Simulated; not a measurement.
Structure: In2SbN, ordered on the zincblende lattice (R3m) with 4 atoms a cell, at its r2SCAN minimum. The symmetry is R3m (No. 160, trigonal); a = 3.979 Å, c = 21.142 Å in the conventional setting, 24.15 Å³ an atom. Around N lie 4 In at 2.15–2.35 Å; around Sb lie 4 In at 2.74–2.90 Å; around In lie 3 N at 2.35 Å and 1 Sb at 2.90 Å; around In lie 1 N at 2.15 Å and 3 Sb at 2.74 Å.

```cif
data_structure
_symmetry_space_group_name_H-M 'P 1'
_symmetry_Int_Tables_number 1
_cell_length_a 7.4121
_cell_length_b 7.4121
_cell_length_c 7.4121
_cell_angle_alpha 31.137
_cell_angle_beta 31.137
_cell_angle_gamma 31.137
_cell_volume 96.61
loop_
_atom_site_label
_atom_site_type_symbol
_atom_site_fract_x
_atom_site_fract_y
_atom_site_fract_z
_atom_site_occupancy
N1 N 0.99987 0.99987 0.99987 1
Sb1 Sb 0.50577 0.50577 0.50577 1
In1 In 0.64272 0.64272 0.64272 1
In2 In 0.10164 0.10164 0.10164 1
```

The questions ask for values computed with a PAW code on this geometry. No magnetic order. The prototype was imposed, so other structures may be more stable.

(1) Is there a gap with r2SCAN, and of what kind?

(2) How does the gap change from r2SCAN to PBE (8×8×8)?

(3) Estimate the gap with PBE+SOC on 8×8×8.

## Answers

(1) With r2SCAN the bands overlap by 1.26 eV (counted from 1, band 23 peaks at Γ and band 24 bottoms out at Γ–S₀ (0.37 of the way from Γ)): no gap.

(2) With PBE the bands overlap by 1.23 eV (counted from 1, band 23 peaks at Γ and band 24 bottoms out at Γ–S₀ (0.37 of the way from Γ)): no gap.

(3) PBE+SOC gives no gap: the lowest nominally empty band dips 0.96 eV below the top of the last filled one (its bottom at Γ–S₀ (0.37 of the way from Γ), the top at Γ), so the cell is a metal or semimetal at this level. Spin-orbit coupling itself accounts for +0.28 eV.

Only the levels marked +SOC include spin-orbit coupling.

Where an edge lies off the special points, it is a point of the mesh or the k point where a search put PBE's edge or least direct gap, reused for the other functionals, whose own edges may lie a little apart; PBE's own value is read along its path and can be a few hundredths of an eV high.

Run times: 5 timed runs behind this (inputs of 4 atoms) took 26 s to 4.1 min of wall time each (median 2.1 min), on 2 threads of Arm Neoverse N1. Among them: PBE band structure, 26 s; r2SCAN single point, 53 s; PBE relaxation, 2.8 min; r2SCAN relaxation, 4.1 min. Launch command: `dft run input.yaml --threads 2 --pin off --max-ram 2211MiB --backend cpu --events-out ev --progress --plain --runs-dir out`. The times give a sense of scale, and aren't a controlled comparison. The hosts were shared, and the program was a development build.
